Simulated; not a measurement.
# RbLaS2: the change of energy above given cell and pressure with volume ratio

Results calculated with an electronic-structure code, not measured. Plane-wave density functional theory, PAW datasets, Gaussian smearing 0.05 eV: equation of state, the given zero-pressure cell scaled in volume with shape and atoms relaxed.

The cell before it is scaled or strained (space group R-3m, No. 166):
```
cell vectors (Å)
   2.1839     1.2609     7.7948
  -2.1839     1.2609     7.7948
   0.0000    -2.5217     7.7948
atoms (fractions of the cell vectors)
Rb  0.50000  0.50000  0.50000
La  0.00000  0.00000  0.00000
S   0.26830  0.26830  0.26830
S   0.73170  0.73170  0.73170
```

Settings of every row: functional revPBE; exact exchange fraction 0; fraction rule fixed; exchange screening 0 Å⁻¹; dispersion none; spin treatment none; moment partition spheres; spin axis none; wave cutoff 420 eV; k mesh 6x6x6.

Atom hubbard u: 0 on all atoms.

Limits: no spin-orbit coupling, which matters for these elements.

| row | volume ratio | V (Å³/atom) | energy above given cell (meV per atom) | pressure (GPa) |
| --- | --- | --- | --- | --- |
| 1 | 0.96 | 30.907 | 5.77 | 1.49 |
| 2 | 0.98 | 31.551 | 1.4 | 0.71 |
| 3 | 1 | 32.195 | 0 | 0 |
| 4 | 1.02 | 32.839 | ? | ? |
| 5 | 1.04 | 33.483 | 4.88 | -1.18 |

Question: what energy above given cell and pressure should row 4 give?

Worked fit of energy above given cell. Take u = (V_r/V)^(2/3) − 1 with V_r = 31.873 Å³ an atom, which is twice the finite (Eulerian) strain; such expansions in the strain, on which the Birch-Murnaghan equation of state is built, carry the rest volume and the bulk modulus. The shown rows have u = 0.02073, 0.00679, -0.00668, -0.03232. Least squares give energy above given cell = 0.352 + 104.36 × u + 7564.9 × u² meV per atom; a straight line predicts inner rows, each left out in turn, worse (root mean square 3.3 against 0.019 meV per atom). The rows lie off it by 0.00, -0.01, 0.01, 0.00. Its lowest point lies at u = -0.0069, or V = 32.21 Å³ an atom, and the curvature there gives the bulk modulus with shape and atoms relaxed, B = (4/9)(1 + u)² E″(u)/V = 33 GPa. The withheld row has u = -0.01971, so the fit gives 0.352 + 104.36 × (-0.01971) + 7564.9 × (-0.01971)² = 1.23 meV per atom.

The calculation gave 1.25 meV per atom. The fit lies 0.02 meV per atom (1.6 % of the value, 0.35 % of the column's range) below it; its largest miss of a shown row is 0.01 meV per atom.

Worked fit of pressure. Take u = (V_r/V)^(2/3) − 1 with V_r = 31.873 Å³ an atom, which is twice the finite (Eulerian) strain; such expansions in the strain, on which the Birch-Murnaghan equation of state is built, carry the rest volume and the bulk modulus. The shown rows have u = 0.02073, 0.00679, -0.00668, -0.03232. Least squares give pressure = 0.345 + 52.14 × u + 153.2 × u² GPa; a straight line predicts inner rows, each left out in turn, worse (root mean square 0.068 against 0.0084 GPa). All shown rows lie on it to the printed digit. The pressure vanishes at u = -0.0068, or V = 32.2 Å³ an atom, and there the bulk modulus with shape and atoms relaxed is B = −V dP/dV = (2/3)(1 + u) dP/du = 33.2 GPa. The withheld row has u = -0.01971, so the fit gives 0.345 + 52.14 × (-0.01971) + 153.2 × (-0.01971)² = -0.62 GPa.

The calculation gave -0.62 GPa. The fit meets it to the printed digit.

Time and hardware: 5 of the runs behind this (revPBE fixed-volume relaxation; inputs of 4 atoms) needed 3.9 to 8 s of wall time each (median 7.2 s), on 4 threads of Arm Neoverse V1. Launch command: `dft run input.yaml --threads 4 --pin off --max-ram 6144MiB --backend cpu --events-out ev --progress --plain --runs-dir out`. The hosts were shared with other jobs. The program was a development build.
